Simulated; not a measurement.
The calculation used an electronic-structure code, DFT PBE, scalar-relativistic, plane waves, PAW. Settings: cutoff 420 eV, Γ-centred meshes spaced at most about 0.3 Å⁻¹, and about 0.25 Å⁻¹ or finer for metals (2π included), Gaussian smearing. Collinear spin in cells that started with moments and kept them past the coarse steps, no spin elsewhere.

These are static total energies at zero pressure.

Two relaxed structures of ZrSnSe₃:

A. (no spin)

```xyz
5
Lattice="5.0583 0.0000 0.0000 0.0000 5.0583 0.0000 0.0000 0.0000 6.1195" Properties=species:S:1:pos:R:3 pbc="T T T"
Zr    2.5292    2.5292    3.3564
Sn    0.0000    0.0000    0.9312
Se    2.5292    0.0000    2.4279
Se    2.5292    2.5292    5.7735
Se    0.0000    2.5292    2.4279
```

B. (site moments Zr 1.3 μB)

```xyz
5
Lattice="5.1758 0.0000 0.0000 0.0000 5.1758 0.0000 0.0000 0.0000 5.1758" Properties=species:S:1:pos:R:3 pbc="T T T"
Zr    0.0000    0.0000    0.0000
Sn    2.5879    2.5879    2.5879
Se    0.0000    2.5879    2.5879
Se    2.5879    0.0000    2.5879
Se    2.5879    2.5879    0.0000
```

Problem. Which would you expect to be lower, and how large is the difference?

Solution. A is lower, by 1.09 eV/atom. A has space group P4mm (No. 99), 31.3 Å³/atom and a gap of 0.91 eV on its mesh; B has the cubic perovskite type, space group Pm-3m (No. 221), 27.7 Å³/atom and no gap. Counting Se atoms around Sn and Zr (those within 1.25 times the shortest such distance or 1.15 times the sum of covalent radii; a plus sign parts nearer from farther groups; the shortest distance is added where it is long for a bond), A has Zr 1+4, Sn 4 and B has Zr 12 from 3.7 Å, Sn 6. Their magnetic states differ too. The lower one is the more open, so pressure narrows the difference. In A, Zr has 1 Se at 2.42 Å and 4 Se at 2.69 Å; around Sn lie 4 Se at 2.94 Å; Se on a site of symmetry 2mm is surrounded by 2 Zr at 2.69 Å and 2 Sn at 2.94 Å; 1 more site not described. In B, Zr is surrounded by 12 Se at 3.66 Å; around Sn lie 6 Se at 2.59 Å; Se has 2 Sn at 2.59 Å, 4 Zr at 3.66 Å and 8 Se at 3.66 Å. Both come from invented guesses.

Kohn–Sham gaps at this level usually fall short of measured ones. The magnetic state reached may not be the lowest. Cells relaxed within their symmetry can be saddle points. Some structure types and database cells were kept out of the candidates from the start, so a known form may be missing.

Timing: of two of the runs behind this (PBE cell relaxation; inputs of 5 atoms), the shorter needed 78 s of wall time and the longer 3 min, on one thread of AMD EPYC 7R43 (Zen 3). Launch command: `dft run input.yaml --threads 1 --pin off --max-ram 2560MiB --backend cpu --events-out ev --progress --plain --runs-dir out`. The hosts were shared, and the program was a development build.
